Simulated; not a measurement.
`[Cl][GaH][Br]` + `F[C](F)F`• → `[Cl][Ga][Br]`• + `FC(F)F` at 600 K and 1 bar (hydrogen abstraction from a Ga–H bond).

Isolated molecules relaxed with PBE0-D4/def2-TZVP; ΔE leaves out vibrations. CBS: MP2 limit from def2 TZ/QZ plus the TZ coupled-cluster correction, frozen cores. This one scheme is used for every species. No spin–orbit coupling; open shells (•) take unrestricted orbitals. For Br, Ga outer-core shells are correlated without core-valence functions, which leaves a few kJ/mol of doubt a bond. Scalar relativity is left out up to krypton.

```tsv
species	CCSD(T)/CBS energy (Eh)	H − E (kJ/mol)	S (J/(mol·K))
`[Cl][GaH][Br]`	-4957.74201	59.3	365.8
`F[C](F)F`•	-337.34656	61.8	305.1
`[Cl][Ga][Br]`•	-4957.10855	35.5	359.4
`FC(F)F`	-338.02896	97.7	303.2
```

H − E and S are ideal-gas, rigid-rotor, harmonic terms from PBE0-D4/def2-TZVP, with the whole ground term of open shells counted as degenerate. 1 Eh = 2625.50 kJ/mol, R = 8.31446 J/(mol·K).

**Question.** By hand: ΔE, ΔH, ΔS and ΔG.

**Answer.** ΔE = (-4957.10855) + (-338.02896) − (-4957.74201) − (-337.34656) = -0.04894 Eh = -128.5 kJ/mol. Δ(H − E) = 35.5 + 97.7 − 59.3 − 61.8 = 12.1, so ΔH = -116.4 kJ/mol. ΔS = 359.4 + 303.2 − 365.8 − 305.1 = -8.3 J/(mol·K). ΔG = -116.4 − 600 × (-8.3)/1000 = -111.4 kJ/mol.

**Question.** By hand: the equilibrium constant, and the temperature at which ΔG would vanish if ΔH and ΔS stayed fixed.

**Answer.** log₁₀ K = −ΔG/(RT ln 10) = 9.7. ΔG = 0 at ΔH/ΔS = 14024 K, far beyond where these terms or the molecules hold.

The number of gas molecules stays the same, so ΔS is small and ΔH decides. A doubt of 5 kJ/mol in ΔE shifts log₁₀ K by 0.4 here. These are equilibria of isolated gas molecules and say nothing of rates. Largest T1 diagnostic: 0.014 (customary marks: 0.02 for closed shells, 0.045 for open ones).

Wall-clock times of runs on species here (3 to 5 atoms): PBE0-D4/def2-TZVP relaxation (4 runs), 3.8 to 31 s each; PBE0-D4/def2-TZVP vibrational analysis (4 runs), 11 to 54 s each. They ran on 2 to 4 threads of AMD EPYC 7R13 or Arm Neoverse V2 (where recorded). Some hosts were shared with other jobs. The program was a development build.
